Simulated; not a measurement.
4 guesses for AlGa₃As₂ and where they end

Theory: DFT PBE, scalar-relativistic, plane waves, PAW. All cells share a 420 eV cutoff and Γ-centred k meshes spaced at most about 0.3 Å⁻¹ (about 0.25 or finer for metals, 2π included). No spin polarisation in the final relaxations.

Each guess was relaxed in cell and atoms at zero pressure, within the symmetry of its start. These are static total energies at zero pressure. Coordination counts As atoms around Al and Ga (those within 1.25 times the shortest such distance or 1.15 times the sum of covalent radii; the shortest distance is added where it is long for a bond; a slash parts the counts of unlike sites).

```
guess      made from  start group  V start (Å³/atom)  end group  V end (Å³/atom)           coordination at the end  gap on mesh (eV)  E over the lowest end (meV/atom)
    1  NaCu3Te2 type         R-3m               19.1       R-3m             20.1           Al 6, Ga 3/6 from 3.9 Å                 0                                 0
    2  Dy2Fe3Ni type         R-3m               19.9       R-3m             20.3  Al 6 from 3.0 Å, Ga 2 from 2.9 Å                 0                               337
    3   LaB2Ir3 type       P6/mmm               18.6          ?                ?                                 ?                 ?                                 ?
    4   CsCu3O2 type        P-3m1               23.7     P6/mmm             20.9  Al 6 from 3.0 Å, Ga 4 from 3.0 Å                 0                               367
```

Guess 3 as it starts:

```
CELL_PARAMETERS angstrom
6.20084 0.00000 0.00000
-3.10042 5.37008 0.00000
0.00000 0.00000 3.34781
ATOMIC_POSITIONS crystal
Al 0.00000 0.00000 0.00000
Ga 0.50000 0.50000 0.50000
Ga 0.50000 0.00000 0.50000
Ga 0.00000 0.50000 0.50000
As 0.66667 0.33333 0.00000
As 0.33333 0.66667 0.00000
```

Question: Predict the end of this guess and its energy over the lowest end.

Answer: It ends in space group P6/mmm (No. 191), with a = 6.376 Å, c = 3.881 Å, 22.8 Å³/atom and no gap. It lies 0.36 eV/atom over the lowest end, above guess 2 and within the noise of guess 4. Counting As atoms around Al and Ga, this end has Al 6 from 3.7 Å, Ga 4 and the lowest (guess 1) has Al 6, Ga 3/6 from 3.9 Å.

```xyz
6
Lattice="6.3762 0.0000 0.0000 -3.1881 5.5220 0.0000 0.0000 0.0000 3.8812" Properties=species:S:1:pos:R:3 pbc="T T T"
Al    0.0000    0.0000    0.0000
Ga    1.5941    2.7610    1.9406
Ga    3.1881    0.0000    1.9406
Ga   -1.5941    2.7610    1.9406
As    3.1881    1.8407    0.0000
As    0.0000    3.6813    0.0000
```

Energies over the elements count from the elements' standard structures at the same level, with no fitted energy shifts.

Question: Is the lowest end bound against the elements?

Answer: Yes: its formation energy is −0.07 eV/atom. It lies below the elements, which doesn't yet make it stable against other compounds or structures.

For metals, differences of a few meV/atom aren't resolved. The reference form of As is held partly by dispersion forces, which this level lacks. Cells relaxed within their symmetry can be saddle points. A lower structure may well exist outside this small set. Some types were kept out of the candidates beforehand, so the set may lack a known form.

Timing: 4 of the runs behind this (PBE cell relaxation; inputs of 6 atoms) needed 75 s to 19 min of wall time each, on one thread of AMD EPYC 7R43 (Zen 3). Launch command: `dft run input.yaml --threads 1 --pin off --max-ram 2560MiB --backend cpu --events-out ev --progress --plain --runs-dir out`. The hosts were shared, and the program was a development build.
